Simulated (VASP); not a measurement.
# SnO: DFT settings for training a machine-learned force field, 7 variants

SnO, P4/nmm (no. 129), 16 atoms in the cell. PBE with D3(BJ), machine-learned force field (training under varied DFT settings); PAW potentials Sn, O (PBE set).

| k mesh | DFT setting moved | Force error on the training data (meV/Å) | Energy error on the training data (meV/atom) | Change of the training forces when computed anew to a tighter threshold (meV/Å) | MD steps with a DFT calculation | MD steps | Time (s) |
|---|---|---|---|---|---|---|---|
| 2 × 2 × 2 | as recommended | 8.6 | 0.076 | 0.79 | 55 | 2000 | 1312 |
| 1 × 1 × 1 | Gamma point alone | 59.5 | 1.267 | 0.62 | 89 | 2000 | 244 |
| 2 × 2 × 2 | wider smearing | 8.3 | 0.064 | 0.70 | 55 | 2000 | 1070 |
| 2 × 2 × 2 | narrow smearing | 8.5 | 0.066 | 0.62 | 54 | 2000 | 1028 |
| 2 × 2 × 2 | loose EDIFF | 9.1 | 0.073 | 4.20 | 55 | 2000 | 682 |
| 2 × 2 × 2 | no real-space projectors, PREC=Accurate | 7.4 | 0.072 | 0.13 | 58 | 2000 | 1530 |
| 2 × 2 × 2 | low cutoff | 9.4 | 0.077 | 1.20 | 55 | 2000 | 352 |

Limits: Each row's error is against its own DFT data and its own structures: it shows how well they can be learned, not how right they are.

## Input of the first row

INCAR.step1:
```
  ALGO = Normal
  EDIFF = 1E-6
  ENCUT = 520
  GGA = PE
  IBRION = 0
  ISIF = 2
  ISMEAR = 0
  ISYM = 0
  IVDW = 12
  KPAR = 4
  LANGEVIN_GAMMA = 10 10
  LASPH = T
  LCHARG = F
  LREAL = Auto
  LWAVE = F
  MDALGO = 3
  ML_LMLFF = T
  ML_MB = 1200
  ML_MCONF = 600
  ML_MODE = train
  NCORE = 2
  NELM = 80
  NELMIN = 4
  NSW = 2000
  NWRITE = 0
  POTIM = 1.5
  PREC = Normal
  RANDOM_SEED = 474296 0 0
  SIGMA = 0.05
  TEBEG = 150
  TEEND = 300
```

INCAR.step2:
```
  LCHARG = F
  LWAVE = F
  ML_LMLFF = T
  ML_MODE = refit
```

INCAR.step3:
```
  ALGO = Normal
  EDIFF = 1E-7
  ENCUT = 520
  GGA = PE
  IBRION = 11
  ISIF = 2
  ISMEAR = 0
  ISYM = 0
  IVDW = 12
  KPAR = 4
  LASPH = T
  LCHARG = F
  LREAL = Auto
  LWAVE = F
  NCORE = 2
  NELM = 80
  NELMIN = 4
  NSW = 5
  PREC = Normal
  SIGMA = 0.05
```

KPOINTS.step1:
```
k-points
0
Monkhorst-Pack
  2 2 2
```

KPOINTS.step2:
```
k-points
0
Gamma
  1 1 1
```

POSCAR.fr:
```
  0.132465053162    0.618469577801    0.616916523971
  0.126200912236    0.627297256885    0.124158227453
  0.639511724609    0.121721512051    0.621787138801
  0.616032911395    0.136138134966    0.126165233085
  0.132357492762    0.116344387113    0.140470933793
  0.119540451097    0.104511016958    0.637896584168
  0.618561958517    0.618790126924    0.125996165273
  0.620567846757    0.617056360216    0.623994952813
  0.012176277131    0.991526955015    0.997802455791
  0.007850836702    0.977286898354    0.505497468452
  0.499145889737    0.511037896239    0.986832151201
  0.496717096011    0.483351693170    0.507523134700
  0.742033490975    0.255132174371    0.256192094139
  0.747599228753    0.241248934776    0.747063761786
  0.260862805520    0.759051236961    0.235694207035
  0.247216761058    0.728500268918    0.749068397739

  0.147572329137    0.602169886367    0.646213483710
  0.147948102814    0.606407720115    0.141441812628
  0.629028049771    0.112121816741    0.646208676182
  0.633991276755    0.117903387344    0.137227330190
  0.122152660699    0.109103213350    0.153948227678
  0.105609809736    0.104871783890    0.668020304679
  0.625774546245    0.601049574563    0.152967190546
  0.634195442888    0.620492437485    0.650127802705
  0.004218957744    0.982769863450    0.027842306071
  0.995692729880    0.975370180618    0.523572204164
  0.501086250994    0.480682222781    0.023333293089
  0.521393149081    0.483903914247    0.518355056648
  0.755762705816    0.235926551420    0.266585076444
  0.756102832279    0.228892647937    0.770198716010
  0.254731227962    0.732333152586    0.276649449273
  0.257053984032    0.738692493061    0.765244938455

  0.133148749817    0.623679299449    0.652352296828
  0.118578435170    0.616039902510    0.136198321464
  0.666825984205    0.089771795985    0.631530637457
  0.634926032263    0.104071745178    0.125749431425
  0.118885830274    0.112345343436    0.144124700715
  0.133151632529    0.122837077585    0.644525686218
  0.607755230596    0.605714598727    0.142533269948
  0.612560344093    0.601520517878    0.651811078117
  0.017963178917    0.988426832482    0.007050180018
  0.028091657202    0.988476007990    0.504828293180
  0.462143005231    0.464426901666    0.023426619722
  0.492393385306    0.494462237107    0.523034712797
  0.758492991800    0.243567992596    0.259239505735
  0.749687078332    0.207900002120    0.779984883938
  0.232074631781    0.711849193192    0.288166779195
  0.260730048307    0.757515170028    0.758814672644

  0.103369365356    0.587429580978    0.669317755161
  0.122168026337    0.611469758573    0.156830842074
  0.596993974109    0.137710774473    0.651768940367
  0.610198294088    0.117332733979    0.146034141837
  0.096104807726    0.078258797602    0.175124213569
  0.092632924241    0.081602948866    0.656199840238
  0.623487311456    0.612105342821    0.135420893584
  0.617164739137    0.615999424099    0.635717194119
  0.991755889045    0.961688966994    0.046271156004
  0.940184480966    0.960174276338    0.559537752846
  0.482789285888    0.500932260857    0.011815753283
  0.502656074892    0.486644875988    0.520053347400
  0.738717030703    0.240359587504    0.264552277910
  0.722682280396    0.241301034334    0.797907071723
  0.251044167002    0.726558005352    0.287938752870
  0.219467669610    0.728481170811    0.781759907251
```

POSCAR.step1:
```
SnO
1.0
   -3.813695220000      3.813695220000      4.886913300000
    3.813695220000      3.813695220000      4.886913300000
    0.000000000000      7.627390440000      0.000000000000
Sn O
8 8
Direct
    0.137096719077      0.624480114252      0.608793663817
    0.129679155828      0.636293925187      0.125950040422
    0.641256841064      0.132562166393      0.606917110801
    0.611882022319      0.137601692330      0.127403847249
    0.126470478046      0.111394309393      0.143653974593
    0.124171708700      0.096920424958      0.638795546583
    0.618258233523      0.608357786984      0.132853147402
    0.609715414422      0.618421592106      0.635435238108
   -0.013308634112     -0.006863895302      0.016614227162
    0.000956565390     -0.003082511330      0.493348035361
    0.509910491355      0.489624359312      0.000395333300
    0.499961887565      0.495173810908      0.494188756014
    0.759964739389      0.242795109850      0.237959479806
    0.763125595270      0.245672444865      0.754806981201
    0.258952331076      0.727521135180      0.258903937694
    0.237533298205      0.738053379935      0.762549887040
```

POSCAR.step2:
```
SnO
1.0
   -3.8136952200      3.8136952200      4.8869133000
    3.8136952200      3.8136952200      4.8869133000
    0.0000000000      7.6273904400      0.0000000000
Sn O
8 8
Direct
    0.1323130700      0.6323130700      0.6176869300
    0.1323130700      0.6323130700      0.1176869300
    0.6323130700      0.1323130700      0.6176869300
    0.6323130700      0.1323130700      0.1176869300
    0.1176869300      0.1176869300      0.1323130700
    0.1176869300      0.1176869300      0.6323130700
    0.6176869300      0.6176869300      0.1323130700
    0.6176869300      0.6176869300      0.6323130700
    0.0000000000      0.0000000000      0.0000000000
    0.0000000000      0.0000000000      0.5000000000
    0.5000000000      0.5000000000      0.0000000000
    0.5000000000      0.5000000000      0.5000000000
    0.7500000000      0.2500000000      0.2500000000
    0.7500000000      0.2500000000      0.7500000000
    0.2500000000      0.7500000000      0.2500000000
    0.2500000000      0.7500000000      0.7500000000
```

POSCAR.step3:
```
SnO
1.0
   -3.813695220000      3.813695220000      4.886913300000
    3.813695220000      3.813695220000      4.886913300000
    0.000000000000      7.627390440000      0.000000000000
Sn O
8 8
Direct
    0.136836179053      0.624678759258      0.609101756840
    0.129269981855      0.636155474038      0.125222167316
    0.642067650949      0.130894980749      0.607973816340
    0.612420208486      0.138029074944      0.126834471353
    0.126943588713      0.111334577374      0.144341595665
    0.124735021293      0.096857980284      0.638143750992
    0.618010806202      0.608631198313      0.132900873724
    0.610930951128      0.617732923050      0.634656233588
    0.990189580013      0.991319629316      0.016228683143
    0.999188124079      0.995839480492      0.492450632579
    0.510227286596      0.490357422011      0.996556554860
    0.496222062418      0.492938892497      0.496314472445
    0.757575490504      0.244587646786      0.238999844897
    0.760395551953      0.245448469142      0.756494941422
    0.259447159500      0.727750916391      0.256510060377
    0.240061693003      0.733627842707      0.761099065650
```

Commands (each step's output is kept before the next begins):
```
cat potpaw_PBE.64/Sn/POTCAR potpaw_PBE.64/O/POTCAR > POTCAR
# POSCAR: the crystal's sites, moved at random by about 0.06 A along each axis
cp INCAR.step1 INCAR
cp KPOINTS.step1 KPOINTS
cp POSCAR.step1 POSCAR
mpirun -np 8 vasp_std > vasp.out
cp ML_ABN ../ML_AB.mesh
cp ML_ABN ML_AB
cp INCAR.step2 INCAR
cp KPOINTS.step2 KPOINTS
cp POSCAR.step2 POSCAR
mpirun -np 8 vasp_gam > vasp.out
# POSCAR.fr: 4 further structures after the one in POSCAR, taken evenly from ML_AB
cp INCAR.step3 INCAR
cp KPOINTS.step1 KPOINTS
cp POSCAR.step3 POSCAR
mpirun -np 8 vasp_std < POSCAR.fr > vasp.out
```

Changes of the last row against the first:
```
(steps 1 and 3)
- ENCUT = 520
+ ENCUT = 320
```

VASP 6.6.1 took 1312 s on 8 cores (Intel Xeon 6975P-C (Granite Rapids)), a shared host.
